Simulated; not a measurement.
## Settings compared: SiC₂N

The input file (plane waves):

```yaml
crystal:
  lattice:
    - [3.886368, 0.0, 0.0]
    - [0.0, 3.935582, 0.0]
    - [0.0, 0.0, 3.885493]
  atoms:
    - { symbol: C, position: [0.5, 0.255, 0.25] }
    - { symbol: C, position: [0.5, 0.745, 0.75] }
    - { symbol: Si, position: [0.0, 0.748, 0.25] }
    - { symbol: Si, position: [0.0, 0.252, 0.75] }
    - { symbol: "N", position: [0.258, 0.0, 0.0] }
    - { symbol: "N", position: [0.742, 0.0, 0.5] }
    - { symbol: C, position: [0.742, 0.5, 0.0] }
    - { symbol: C, position: [0.258, 0.5, 0.5] }
  symmetry: { tolerance: 0.0003 }
kpoints:
  mp_grid: { grid: [5, 5, 5], shift: [0, 0, 0] }
magnetization:
  spin_polarized: false
scf:
  occupations: { method: fermi_dirac }
hamiltonian:
  pseudopotentials: { kind: paw }
  xc: r2scan
basis:
  ecutwfc: 500
output:
  forces: true
  stress: true
  eigenvalues: true
  write_density: true
  write_potential: true
  elf: true
  volumetric_format: npy
```

Launch command:

```bash
dft run input.yaml --threads 1 --pin off --max-ram 2560MiB --backend cpu --events-out ev --progress --plain --runs-dir out
```

Origin of the cell: a known structure type with other elements, at an estimated volume, so it need not be a known compound.

The smearing width isn't typed, so it takes its default of 0.1 eV.

Output of this run (shortened):

```
Pseudopotentials: kind: paw
Pseudopotential: C, paw, valence charge 4, recommended cutoff 500 eV (meta_gga), C.paw
Pseudopotential: Si, paw, valence charge 4, recommended cutoff 500 eV (meta_gga), Si.paw
Pseudopotential: N, paw, valence charge 5, recommended cutoff 500 eV (meta_gga), N.paw
Functional definition: r2SCAN
  exchange = r2scan_x(k0 = k0, k1 = k1, a1 = a1)
  correlation = r2scan_c
Crystal: 8 atoms, lattice volume = 59.429 Å³
Basis set: ecut = 500 eV, 1511 PW (Γ), exchange–correlation on 120×120×120 points (64 copies of the dense FFT grid, shifted against one another)
Bands: 25, of which v1, the nominal top of the filled ones, is band 17 counted from 1 (16 counted from 0)
Symmetry: 4 space group operations
[… 11 lines left out …]
Initial density: superposition of atomic densities (neutral atoms: chi_scale 0, normalization atom), corrected by the library's trained network
Functional: x = r2scan, c = r2scan; τ floored in thin density (d = 2e-4 eV/Å³)
SCF iter   1: F=—  HF=-3046.387063 eV  Δρ=1.65e-2  dr2=1.81e-1  dr2_τ=8.62e-1  defer=1
SCF iter   2: F=—  HF=-3046.548207 eV  Δρ=9.00e-3  dr2=4.37e-2  dr2_τ=1.72e-3  defer=17
SCF iter   3: F=—  HF=-3046.538928 eV  Δρ=2.22e-3  dr2=2.29e-3  dr2_τ=9.98e-5  defer=17
SCF iter   4: F=—  HF=-3046.539081 eV  Δρ=8.03e-4  dr2=4.40e-4  dr2_τ=6.27e-5  defer=17
SCF iter   5: F=—  HF=-3046.539063 eV  Δρ=2.87e-4  dr2=5.70e-5  dr2_τ=6.56e-6  defer=17
SCF iter   6: F=—  HF=-3046.539070 eV  Δρ=6.03e-5  dr2=2.77e-6  dr2_τ=9.75e-8  defer=17
SCF iter   7: F=—  HF=-3046.539071 eV  Δρ=1.74e-5  dr2=1.31e-7  dr2_τ=1.73e-8  defer=17
SCF iter   8: F=-3046.539071 eV  HF=-3046.539071 eV  Δρ=3.29e-6  dr2=7.77e-9  dr2_τ=5.61e-10
SCF 1 converged in 8 iterations: F = -3046.539071 eV  dr2 = 7.77e-9
SCF converged after 8 iterations
Free energy (F): -3046.539071 eV
Harris-Foulkes:  -3046.539071 eV  (|F-HF|=1.56e-9)
Internal energy: -3046.467012 eV  (E = F + TS)
E sigma→0 (E₀):  -3046.503041 eV
Entropy (-TS):   -0.072059 eV (-9.007 meV/atom)
Fermi energy:    15.377111 eV
--- Per-component energies (eV) ---
  E_band       = 120.851483
  E_kinetic    = 727.882733
  E_local      = -647.939829  (includes V_loc(G=0)·N_el)
  E_nonlocal   = 250.698853
  E_hartree    = 187.472094
  E_xc         = -420.729937
  E_vxc        = -544.087251  (∫ρ·V_xc dr)
  E_paw        = -1699.321571  (= ΣΔE_a)
  E_vpaw       = -69.533737  (= ΣTr[D̂ρ^β])
  E_aug_tail   = 0.000062  (compensation charges beyond the density's cutoff)
  E_vtau       = 28.885697  (kinetic-family band-sum trace: ∫τ·v_τ [+ j·A + Jᵃ·Aᵃ] dr)
  E_ewald      = -1444.218326
  E_core_change = -0.311090  (= ΣΔE_core)
  E_smearing   = -0.072059  (= −TS)
  Σ components = -3046.539071   (vs F -3046.539071, Δ=0.00e0)
--- Forces (eV/Å), atoms counted from 1 ---
  atom   1  C     -0.000000     3.294369     0.000000
[… 2 lines left out …]
  atom   4  Si     0.000000    -1.236892     0.000000
  atom   5  N      1.619489    -0.000000     0.000000
  atom   6  N     -1.619489    -0.000000     0.000000
  atom   7  C     -6.125247     0.000000     0.000000
  atom   8  C      6.125247    -0.000000     0.000000
  max |Σ_I F_I| component: 8.88e-16 eV/Å
--- Stress (GPa, compression-positive) ---
       41.137315      -0.000000       0.000000
       -0.000000      29.630737      -0.000000
        0.000000      -0.000000      37.181944
  P = ⅓ Tr σ = 35.9833 GPa (359.833 kbar)
```

The same input was run again with these changes:

1. `kpoints.mp_grid.grid` [5, 5, 5] → [2, 2, 2]
2. `hamiltonian.pseudopotentials` { kind: paw } → { kind: nc, accuracy: standard }
3. `kpoints.mp_grid.grid` [5, 5, 5] → [4, 4, 4]; `hamiltonian.dispersion` default → d3bjatm
4. `scf.n_extra_bands` default → 8; `scf.algorithm` default → direct_min

| run | end | SCF iterations | P (GPa) | max force component (eV/Å) | gap on mesh (eV) | moment (μB) | ΔE(σ→0) (meV/atom) |
| --- | --- | --- | --- | --- | --- | --- | --- |
| base | converged | 8 | 35.98 | 6.125 | none | – | 0 |
| 1 | converged | 8 | 36.89 | 5.710 | none | – | -61.38 |
| 2 | converged | 9 | 46.94 | 6.015 | none | – | – |
| 3 | converged | 8 | 33.40 | 6.320 | none | – | – |
| 4 | converged | 6 | 35.98 | 6.125 | none | – | 0.00 |

Energies are compared only where functional, datasets, charge and starting cell are the same.

Not properties of the system: run 1 (too coarse or loose: `kpoints.mp_grid.grid` = [2, 2, 2]), run 3 (too coarse or loose: `kpoints.mp_grid.grid` = [4, 4, 4]).

Caveats of the base run: no spin, though holes on the anions or broken bonds may carry moments; the given cell is far from equilibrium, with atoms too close or a volume far off; the k mesh is coarse if the cell is a metal.

Run 2: the cutoff lies below the datasets' advice; the norm-conserving files were made for PBE, not for this functional.

Time of the base run: 4.5 s on 1 thread of AMD EPYC 9R45 96-Core Processor (Zen 5), with other jobs on the host, peak memory 0.56 GiB, from the program's own first density.
